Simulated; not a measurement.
Forms of Ba3Bi2: one energy to predict

The calculation used an electronic-structure code, DFT PBE, scalar-relativistic, plane waves, PAW. All cells share a 420 eV cutoff and Γ-centred k meshes spaced at most about 0.3 Å⁻¹ (about 0.25 or finer for metals, 2π included). No spin polarisation.

All energies are static (0 K, no zero-point motion). Rows are sorted by volume; energies count from the lowest form computed. Coordination counts all near atoms (those within 1.25 times the shortest distance at each site; a plus sign parts nearer from farther groups; a slash parts the counts of unlike sites).

```tsv
row	form	source	atoms	coordination	V (Å³/atom)	gap on mesh (eV)	ΔE (meV/atom)
1	Immm	invented	5	Ba 4+4/9, Bi 9	43.8	0	123
2	P4bm	invented	10	Ba 4+4/7+2, Bi 8	44.2	0.19	50
3	P4/mbm	invented	10	Ba 7+4/4+8, Bi 8	44.4	0	52
4	R-3m	invented	5	Ba 3+7/6+6, Bi 6+1	45.1	0	151
5	P-3m1	invented	5	Ba 8/12, Bi 8	47.4	0.30	0
6	P-4m2	invented	5	Ba 4+4/5+6, Bi 7	48.6	0	?
7	R32	invented	5	Ba 4+4, Bi 6	55.8	0.36	143
```

The cell of row 6:

```
Ba Bi
1.0
     5.02160    0.00000    0.00000
     0.00000    5.02160    0.00000
     0.00000    0.00000    9.63742
Ba Bi
3 2
Direct
  0.00000 0.50000 0.35918
  0.50000 0.00000 0.64082
  0.50000 0.50000 0.00000
  0.50000 0.00000 0.26432
  0.00000 0.50000 0.73568
```

Q: How far above the lowest form does the open row lie?

A: 37 meV/atom, which puts it above row 5 and below row 2. Counting all near atoms, row 6 has Ba 4+4/5+6, Bi 7 and the lowest form (row 5) has Ba 8/12, Bi 8.

An observed structure of this formula, if there is one, may be missing.

For metals, differences of a few meV/atom aren't resolved. These runs have no spin–orbit coupling, which can matter for Bi. Kohn–Sham gaps at this level usually fall short of measured ones. The missing spin–orbit coupling can work the other way here. Cells relaxed within their symmetry can be saddle points. Some types were kept out of the candidates beforehand, so the set may lack a known form.
